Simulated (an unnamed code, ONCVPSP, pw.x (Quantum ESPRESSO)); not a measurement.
# What a changed setting does to a pw.x run (bcc W)

Potential: optimised norm-conserving Vanderbilt (ONCV), ONCVPSP 4.0.1.1 (patched build), PBEsol; core [Kr] 4d10 4f14, reference 5s2 5p6 5d4 6s2; waves: 5s+6s: rc 2.34 bohr, ncon 4, nbas 8, qcut 5.7 1/bohr, 3 projectors, debl 2.7 Ha; 5p: rc 1.88 bohr, ncon 4, nbas 7, qcut 10.4 1/bohr, 3 projectors, debl 1.5 Ha; 5d: rc 3.24 bohr, ncon 5, nbas 10, qcut 5.8 1/bohr, 2 projectors, debl 3.3 Ha; local part: polynomial inside 1.68 bohr (lpopt 5, dvloc0 4 Ha); core correction: none. In the p channel the program set the typed energies aside and used -1.588, 0.250, 1.750 Ha.

The reference run (k-mesh 15³, cutoffs 75/300 Ry, Fermi–Dirac 0.01 Ry, mixing_beta 0.4, conv_thr 1e-9, no spin) gives -1.20 GPa at 15.687 Å³/atom, where all-electron LAPW gives 0.22 GPa. This run, with its own iteration cap, changes ecutwfc (ecutrho with it) to 8, a wrong or extreme entry chosen on purpose.

```
&control
  calculation='scf', prefix='x', pseudo_dir='./', outdir='./tmp', tstress=.true., disk_io='none'
/
&system
  ibrav=0, nat=1, ntyp=1, ecutwfc=8, ecutrho=32, nbnd=15,
  occupations='smearing', smearing='fd', degauss=0.01
/
&electrons
  conv_thr=1e-09, mixing_beta=0.4, electron_maxstep=70
/
ATOMIC_SPECIES
W 1.0 W.UPF
CELL_PARAMETERS angstrom
  -1.57698163 1.57698163 1.57698163
  1.57698163 -1.57698163 1.57698163
  1.57698163 1.57698163 -1.57698163
ATOMIC_POSITIONS crystal
W 0.0000 0.0000 0.0000
K_POINTS automatic
15 15 15 0 0 0
```

```bash
pw.x < W.scf.in > W.scf.out
```

How does the run end?

It converges in 8 iterations; the free energy moves by +81.83 eV/atom and the pressure by -1564.81 GPa. The result is not a property of the crystal.

```
Message from routine setup:
     using ibrav=0 with symmetry is DISCOURAGED, use correct ibrav instead
     lattice parameter (alat)  =       5.1616  a.u.
     unit-cell volume          =     105.8611 (a.u.)^3
     number of electrons       =        14.00
     number of Kohn-Sham states=           15
     kinetic-energy cutoff     =       8.0000  Ry
     charge density cutoff     =      32.0000  Ry
     scf convergence threshold =      1.0E-09
     Exchange-correlation= PBESOL
     number of k points=   120  Fermi-Dirac smearing, width (Ry)=  0.0100
     iteration #  1     ecut=     8.00 Ry     beta= 0.40
     total energy              =    -131.34426467 Ry
     estimated scf accuracy    <       1.89238897 Ry
     iteration #  2     ecut=     8.00 Ry     beta= 0.40
     total energy              =    -131.02103068 Ry
     estimated scf accuracy    <       0.50092895 Ry
     iteration #  3     ecut=     8.00 Ry     beta= 0.40
     total energy              =    -131.07429216 Ry
     estimated scf accuracy    <       0.00813322 Ry
     iteration #  4     ecut=     8.00 Ry     beta= 0.40
     total energy              =    -131.07438864 Ry
     estimated scf accuracy    <       0.00008831 Ry
     iteration #  5     ecut=     8.00 Ry     beta= 0.40
     total energy              =    -131.07439910 Ry
     estimated scf accuracy    <       0.00000504 Ry
     iteration #  6     ecut=     8.00 Ry     beta= 0.40
     total energy              =    -131.07439941 Ry
     estimated scf accuracy    <          3.6E-09 Ry
     iteration #  7     ecut=     8.00 Ry     beta= 0.40
     total energy              =    -131.07439941 Ry
     estimated scf accuracy    <          2.6E-09 Ry
     iteration #  8     ecut=     8.00 Ry     beta= 0.40
     the Fermi energy is    25.9639 ev
!    total energy              =    -131.07439941 Ry
     estimated scf accuracy    <          6.3E-12 Ry
     smearing contrib. (-TS)   =      -0.00221195 Ry
     The total energy is F=E-TS. E is the sum of the following terms:
     one-electron contribution =      -6.96973459 Ry
     hartree contribution      =       9.56734031 Ry
     xc contribution           =     -13.99284938 Ry
     ewald contribution        =    -119.67694380 Ry
     convergence has been achieved in   8 iterations
          total   stress  (Ry/bohr**3)                   (kbar)     P=   -15660.17
     Message from routine punch:
     Nothing written, as per user request (disk_io='none')
```

The run took about 1.9 s on one core of a shared host (Neoverse-N1, 64 threads, 126 GiB, load 42).

The version of Quantum ESPRESSO was 7.5.
